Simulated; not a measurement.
**B₂O: competing structures**

Computed with DFT PBE, scalar-relativistic, plane waves, PAW. All cells share a 420 eV cutoff and Γ-centred k meshes spaced at most about 0.3 Å⁻¹ (about 0.25 or finer for metals, 2π included). No spin polarisation.

Energies over the elements count from the elements' standard structures at the same level (O₂ as a molecule), with no fitted energy shifts.

These are static total energies at zero pressure. Larger cells and other orderings weren't all tried, so the list isn't exhaustive. Weakly bound directions are ill-defined at this level, which has no dispersion term (Fmmm, C2/m, P-3m1, I4/mmm), and this can change margins and order among such cells.

Invented guesses and database cells were relaxed alike, and ends that match in structure were merged. ΔE counts from the first row. Coordination counts O atoms around B (those within 1.25 times the shortest such distance or 1.15 times the sum of covalent radii, 1.27 where that leaves under three; a plus sign parts nearer from farther groups; the shortest distance is added where it exceeds 1.18 times the sum of covalent radii; a slash parts the counts of unlike sites). The ends were matched against large subsets of the Crystallography Open Database and the Materials Project, so a missing match doesn't prove that a structure is unreported.

| # | reached from | type and space group | atoms | Å³/atom | coordination | ΔE (meV/atom) | gap on mesh (eV) | in databases |
| --- | --- | --- | --- | --- | --- | --- | --- | --- |
| 1 | BRh2 type (Pnma), changed on relaxing | Fmmm (No. 69) | 3 | 8.7 | B 1 | 0 | 0.00 | no match |
| 2 | random cell with space group C2/c | C2/m (No. 12) | 3 | 14.2 | B 1 | 97 | 0.00 | no match |
| 3 | a cell as deposited in COD | P-3m1 (No. 164) | 6 | 10.9 | B 3/1+9 from 4.0 Å | 300 | 0.00 | COD |
| 4 | anti-cadmium chloride type (R-3m) | anti-cadmium chloride, R-3m (No. 166) | 3 | 6.7 | B 3 from 1.9 Å | 1563 | 0.00 | no match |
| 5 | Ti2Pd type (I4/mmm) | I4/mmm (No. 139) | 3 | 6.5 | B 4+1 from 2.1 Å | 2059 | 0.00 | no match |
| 6 | anti-fluorite type (Fm-3m) | anti-fluorite, Fm-3m (No. 225) | 3 | 10.0 | B 4 from 2.1 Å | 3082 | 0.00 | no match |
| 7 | anti-beta-cristobalite type (Fd-3m) | anti-beta-cristobalite, Fd-3m (No. 227) | 6 | 14.1 | B 2 | 3123 | 0.00 | no match |

The lowest: Space group Fmmm (No. 69), orthorhombic, a = 2.960 Å, b = 4.856 Å, c = 7.253 Å. B is surrounded by 1 O at 1.35 Å and 2 B at 1.75 Å; around O lie 2 B at 1.35 Å. Its energy over the elements is −0.77 eV/atom. Whether it is stable depends on the other phases of the system, which aren't compared here. The Crystallography Open Database (COD) lists a cell that the form in P-3m1 (No. 164) matches; that form lies 300 meV/atom higher at this level. A margin this large points to a phase of high pressure or temperature, a composition off the formula, a faulty entry or an error of the functional.

```cif
data_structure
_symmetry_space_group_name_H-M 'P 1'
_symmetry_Int_Tables_number 1
_cell_length_a 4.3642
_cell_length_b 3.9168
_cell_length_c 2.8434
_cell_angle_alpha 78.659
_cell_angle_beta 61.638
_cell_angle_gamma 39.703
_cell_volume 26.06
loop_
_atom_site_label
_atom_site_type_symbol
_atom_site_fract_x
_atom_site_fract_y
_atom_site_fract_z
_atom_site_occupancy
B1 B 0.68561 0.68561 0.31439 1
B2 B 0.31439 0.31439 0.68561 1
O1 O 0.50000 0.50000 0.50000 1
```

The second: Space group C2/m (No. 12), monoclinic, a = 3.933 Å, b = 8.368 Å, c = 2.772 Å, β = 110.6°. Around B lie 1 O at 1.34 Å and 2 B at 1.71 Å; around O lie 2 B at 1.34 Å. Counting O atoms around B, the first and the second both have B 1. The first and the second both hold B–B chains. Cells relaxed within their symmetry can be saddle points. Some structure types and database cells were kept out of the candidates from the start, so a known form may be missing.
